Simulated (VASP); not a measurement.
# Ga: phonons on a machine-learned force field

Ga, Cmce (no. 64), 4 atoms in the cell. LDA, phonons by finite differences on a machine-learned force field; PAW potentials Ga (LDA set).

Atoms in the training cell: 48; Temperature the field is meant for (K): 200.

## Input

INCAR.step1:
```
SYSTEM = Ga
ML_LMLFF = .True.
ML_MODE = run
LWAVE = .False.
LCHARG = .False.
IBRION = 2
ISIF = 3
NSW = 300
EDIFFG = -1E-4
```

INCAR.step2:
```
SYSTEM = Ga
ML_LMLFF = .True.
ML_MODE = run
LWAVE = .False.
LCHARG = .False.
IBRION = 6
NFREE = 4
POTIM = 0.015
NSW = 1
ISIF = 2
LPHON_DISPERSION = .True.
PHON_NWRITE = -3
```

KPOINTS:
```
k-points
0
Gamma
  1 1 1
```

QPOINTS:
```
path GXSRAZGYX1A1TY,ZT
10
line-mode
reciprocal
 0.0000000000  0.0000000000  0.0000000000  G
 0.3371409438  0.3371409438  0.0000000000  X

 0.3371409438  0.3371409438  0.0000000000  X
 0.0000000000  0.5000000000  0.0000000000  S

 0.0000000000  0.5000000000  0.0000000000  S
 0.0000000000  0.5000000000  0.5000000000  R

 0.0000000000  0.5000000000  0.5000000000  R
 0.3371409438  0.3371409438  0.5000000000  A

 0.3371409438  0.3371409438  0.5000000000  A
 0.0000000000  0.0000000000  0.5000000000  Z

 0.0000000000  0.0000000000  0.5000000000  Z
 0.0000000000  0.0000000000  0.0000000000  G

 0.0000000000  0.0000000000  0.0000000000  G
-0.5000000000  0.5000000000  0.0000000000  Y

-0.5000000000  0.5000000000  0.0000000000  Y
-0.3371409438  0.6628590562  0.0000000000  X1

-0.3371409438  0.6628590562  0.0000000000  X1
-0.3371409438  0.6628590562  0.5000000000  A1

-0.3371409438  0.6628590562  0.5000000000  A1
-0.5000000000  0.5000000000  0.5000000000  T

-0.5000000000  0.5000000000  0.5000000000  T
-0.5000000000  0.5000000000  0.0000000000  Y

 0.0000000000  0.0000000000  0.5000000000  Z
-0.5000000000  0.5000000000  0.5000000000  T
```

POSCAR.step1:
```
Ga
1.0
    2.2615000000     -3.8305000000      0.0000000000
    2.2615000000      3.8305000000      0.0000000000
    0.0000000000      0.0000000000      4.5240000000
Ga
4
Direct
    0.3451000000      0.6549000000      0.4190000000
    0.1549000000      0.8451000000      0.9190000000
    0.6549000000      0.3451000000      0.5810000000
    0.8451000000      0.1549000000      0.0810000000
```

POSCAR.step2:
```
Ga
1.0
   11.3075000000    -19.1525000000      0.0000000000
   11.3075000000     19.1525000000      0.0000000000
    0.0000000000      0.0000000000     18.0960000000
Ga
400
Direct
    0.0690200000      0.1309800000      0.1047500000
    0.0690200000      0.1309800000      0.3547500000
    0.0690200000      0.1309800000      0.6047500000
    0.0690200000      0.1309800000      0.8547500000
    0.0690200000      0.3309800000      0.1047500000
    0.0690200000      0.3309800000      0.3547500000
    0.0690200000      0.3309800000      0.6047500000
    0.0690200000      0.3309800000      0.8547500000
    0.0690200000      0.5309800000      0.1047500000
    0.0690200000      0.5309800000      0.3547500000
    0.0690200000      0.5309800000      0.6047500000
    0.0690200000      0.5309800000      0.8547500000
    0.0690200000      0.7309800000      0.1047500000
    0.0690200000      0.7309800000      0.3547500000
    0.0690200000      0.7309800000      0.6047500000
    0.0690200000      0.7309800000      0.8547500000
    0.0690200000      0.9309800000      0.1047500000
    0.0690200000      0.9309800000      0.3547500000
    0.0690200000      0.9309800000      0.6047500000
    0.0690200000      0.9309800000      0.8547500000
    0.2690200000      0.1309800000      0.1047500000
    0.2690200000      0.1309800000      0.3547500000
    0.2690200000      0.1309800000      0.6047500000
    0.2690200000      0.1309800000      0.8547500000
    0.2690200000      0.3309800000      0.1047500000
    0.2690200000      0.3309800000      0.3547500000
    0.2690200000      0.3309800000      0.6047500000
    0.2690200000      0.3309800000      0.8547500000
    0.2690200000      0.5309800000      0.1047500000
    0.2690200000      0.5309800000      0.3547500000
    0.2690200000      0.5309800000      0.6047500000
    0.2690200000      0.5309800000      0.8547500000
    0.2690200000      0.7309800000      0.1047500000
    0.2690200000      0.7309800000      0.3547500000
    0.2690200000      0.7309800000      0.6047500000
    0.2690200000      0.7309800000      0.8547500000
    0.2690200000      0.9309800000      0.1047500000
    0.2690200000      0.9309800000      0.3547500000
    0.2690200000      0.9309800000      0.6047500000
    0.2690200000      0.9309800000      0.8547500000
    0.4690200000      0.1309800000      0.1047500000
    0.4690200000      0.1309800000      0.3547500000
    0.4690200000      0.1309800000      0.6047500000
    0.4690200000      0.1309800000      0.8547500000
    0.4690200000      0.3309800000      0.1047500000
    0.4690200000      0.3309800000      0.3547500000
    0.4690200000      0.3309800000      0.6047500000
    0.4690200000      0.3309800000      0.8547500000
    0.4690200000      0.5309800000      0.1047500000
    0.4690200000      0.5309800000      0.3547500000
    0.4690200000      0.5309800000      0.6047500000
    0.4690200000      0.5309800000      0.8547500000
    0.4690200000      0.7309800000      0.1047500000
    0.4690200000      0.7309800000      0.3547500000
    0.4690200000      0.7309800000      0.6047500000
    0.4690200000      0.7309800000      0.8547500000
    0.4690200000      0.9309800000      0.1047500000
    0.4690200000      0.9309800000      0.3547500000
    0.4690200000      0.9309800000      0.6047500000
    0.4690200000      0.9309800000      0.8547500000
    0.6690200000      0.1309800000      0.1047500000
    0.6690200000      0.1309800000      0.3547500000
    0.6690200000      0.1309800000      0.6047500000
    0.6690200000      0.1309800000      0.8547500000
    0.6690200000      0.3309800000      0.1047500000
    0.6690200000      0.3309800000      0.3547500000
    0.6690200000      0.3309800000      0.6047500000
    0.6690200000      0.3309800000      0.8547500000
    0.6690200000      0.5309800000      0.1047500000
[... 279 lines left out ...]
    0.5690200000      0.4309800000      0.0202500000
    0.5690200000      0.4309800000      0.2702500000
    0.5690200000      0.4309800000      0.5202500000
    0.5690200000      0.4309800000      0.7702500000
    0.5690200000      0.6309800000      0.0202500000
    0.5690200000      0.6309800000      0.2702500000
    0.5690200000      0.6309800000      0.5202500000
    0.5690200000      0.6309800000      0.7702500000
    0.5690200000      0.8309800000      0.0202500000
    0.5690200000      0.8309800000      0.2702500000
    0.5690200000      0.8309800000      0.5202500000
    0.5690200000      0.8309800000      0.7702500000
    0.7690200000      0.0309800000      0.0202500000
    0.7690200000      0.0309800000      0.2702500000
    0.7690200000      0.0309800000      0.5202500000
    0.7690200000      0.0309800000      0.7702500000
    0.7690200000      0.2309800000      0.0202500000
    0.7690200000      0.2309800000      0.2702500000
    0.7690200000      0.2309800000      0.5202500000
    0.7690200000      0.2309800000      0.7702500000
    0.7690200000      0.4309800000      0.0202500000
    0.7690200000      0.4309800000      0.2702500000
    0.7690200000      0.4309800000      0.5202500000
    0.7690200000      0.4309800000      0.7702500000
    0.7690200000      0.6309800000      0.0202500000
    0.7690200000      0.6309800000      0.2702500000
    0.7690200000      0.6309800000      0.5202500000
    0.7690200000      0.6309800000      0.7702500000
    0.7690200000      0.8309800000      0.0202500000
    0.7690200000      0.8309800000      0.2702500000
    0.7690200000      0.8309800000      0.5202500000
    0.7690200000      0.8309800000      0.7702500000
    0.9690200000      0.0309800000      0.0202500000
    0.9690200000      0.0309800000      0.2702500000
    0.9690200000      0.0309800000      0.5202500000
    0.9690200000      0.0309800000      0.7702500000
    0.9690200000      0.2309800000      0.0202500000
    0.9690200000      0.2309800000      0.2702500000
    0.9690200000      0.2309800000      0.5202500000
    0.9690200000      0.2309800000      0.7702500000
    0.9690200000      0.4309800000      0.0202500000
    0.9690200000      0.4309800000      0.2702500000
    0.9690200000      0.4309800000      0.5202500000
    0.9690200000      0.4309800000      0.7702500000
    0.9690200000      0.6309800000      0.0202500000
    0.9690200000      0.6309800000      0.2702500000
    0.9690200000      0.6309800000      0.5202500000
    0.9690200000      0.6309800000      0.7702500000
    0.9690200000      0.8309800000      0.0202500000
    0.9690200000      0.8309800000      0.2702500000
    0.9690200000      0.8309800000      0.5202500000
    0.9690200000      0.8309800000      0.7702500000
```

Commands (each step's output is kept before the next begins):
```
cat potpaw_LDA.64/Ga/POTCAR > POTCAR
cp ../ML_FF.fit ML_FF
cp INCAR.step1 INCAR
cp POSCAR.step1 POSCAR
mpirun -np 1 vasp_gam > vasp.out
cp INCAR.step2 INCAR
cp POSCAR.step2 POSCAR
mpirun -np 8 vasp_gam > vasp.out
```

## Result

- Highest frequency (cm⁻¹): 236
- Lowest frequency, negative if imaginary (cm⁻¹): 0.0
- Atoms in the supercell: 400

Frequencies at the named points (cm⁻¹):

| Point | Frequencies |
|---|---|
| G | -0, -0, 0, 56, 83, 94, 98, 146, 168, 176, 206, 236 |
| X | 59, 63, 66, 85, 86, 95, 145, 151, 165, 167, 216, 219 |
| S | 52, 52, 81, 81, 88, 88, 136, 136, 172, 172, 221, 221 |
| R | 60, 60, 80, 80, 86, 86, 141, 141, 165, 165, 222, 222 |
| A | 54, 54, 66, 66, 99, 99, 146, 146, 160, 160, 221, 221 |
| Z | 54, 54, 56, 56, 124, 124, 137, 137, 143, 143, 224, 224 |
| Y | 55, 55, 67, 73, 87, 90, 145, 148, 161, 171, 211, 214 |
| X1 | 59, 63, 66, 85, 86, 95, 145, 151, 165, 167, 216, 219 |
| A1 | 54, 54, 66, 66, 99, 99, 146, 146, 160, 160, 221, 221 |
| T | 47, 47, 59, 59, 123, 123, 149, 149, 155, 155, 219, 219 |

Limits: The phonons are those of the given lattice: the second step repeats it, not the cell that the first step relaxed.

VASP 6.6.1 took 15 s on 8 cores (Intel Xeon 6975P-C (Granite Rapids)), a shared host.
